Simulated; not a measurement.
# H started in the widest void in zincblende AlP, 65 atoms, charge +1

All numbers come from an electronic-structure code (PAW, plane waves, no spin–orbit coupling) at the single k point (¼, ¼, ¼) without its symmetry partners. The atoms were relaxed with PBEsol in a fixed cell; other functionals are single points on those atoms unless said otherwise. The valence top and gap of the host come from its small cell on a dense mesh, with the band extrema sought between the mesh points, lined up by the mean potential, PBEsol gap 1.45 eV, HSE06 gap 2.28 eV, r²SCAN gap 1.92 eV. The charge correction uses an assumed dielectric constant of 9.8.

Cell: a = 10.940 Å, b = 10.940 Å, c = 10.940 Å, α = 90.00°, β = 90.00°, γ = 90.00°.

Nearest atoms after relaxation, from the placed atom (for vacancies from the middle of the vacant sites): P at 1.46 Å, Al at 1.88 Å, P at 2.79 Å, Al at 2.88 Å, Al at 2.89 Å, P at 3.33 Å, P at 3.34 Å, Al at 3.36 Å.

Chemical potentials μ are those of reference phases of the elements at zero temperature by the same functional (the usual solids, diamond for C, grey Sn, and the molecules H2, N2, O2, F2, Cl2, Br2 and S8).

| functional | E(defect) − E(host) − Σ nμ + q·E_VBM (eV) | monopole (eV) | alignment (eV) | formation energy at E_F = VBM (eV) | moment (μB) | wall time, shared host |
| --- | --- | --- | --- | --- | --- | --- |
| PBEsol | 0.27 | 0.19 | -0.06 | 0.40 | 0 (no spin) | 12 s on NVIDIA GB200 (relaxation) |

Q: Estimate the formation energy and moment that HSE06 gives on these atoms.

A: 0.12 eV at E_F = VBM (-0.02 eV before the monopole term 0.19 eV and the alignment -0.05 eV), moment 0 (no spin). r²SCAN gives 0.41 eV.

Q: How does the monopole term follow by hand for this cubic cell?

A: q²·α·e²/(4πε₀)/(2εL) with the Madelung constant α = 2.837 and e²/4πε₀ = 14.40 eV·Å: 1 × 2.837 × 14.40 / (2 × 9.8 × 10.940) = 0.19 eV.

HSE06 one-electron levels near the gap (the ten most localised at most), from the host's valence top, not corrected for the charge's images:

| level (eV) | spin | filling | atoms sharing it | element of the atom with most weight |
| --- | --- | --- | --- | --- |
| -0.13 | both | 2.00 | 50.0 | spread |
| -0.12 | both | 2.00 | 50.0 | spread |

r²SCAN one-electron levels near the gap (the ten most localised at most), from the host's valence top, not corrected for the charge's images:

```tsv
level (eV)	spin	filling	atoms sharing it	element of the atom with most weight
-0.11	both	2.00	49.8	spread
-0.11	both	2.00	49.8	spread
```

All elements are taken at their own reference at once; growth conditions shift these energies, within the limits that competing phases set.

One k point and a cell of this size can leave errors of several tenths of an eV in such numbers.
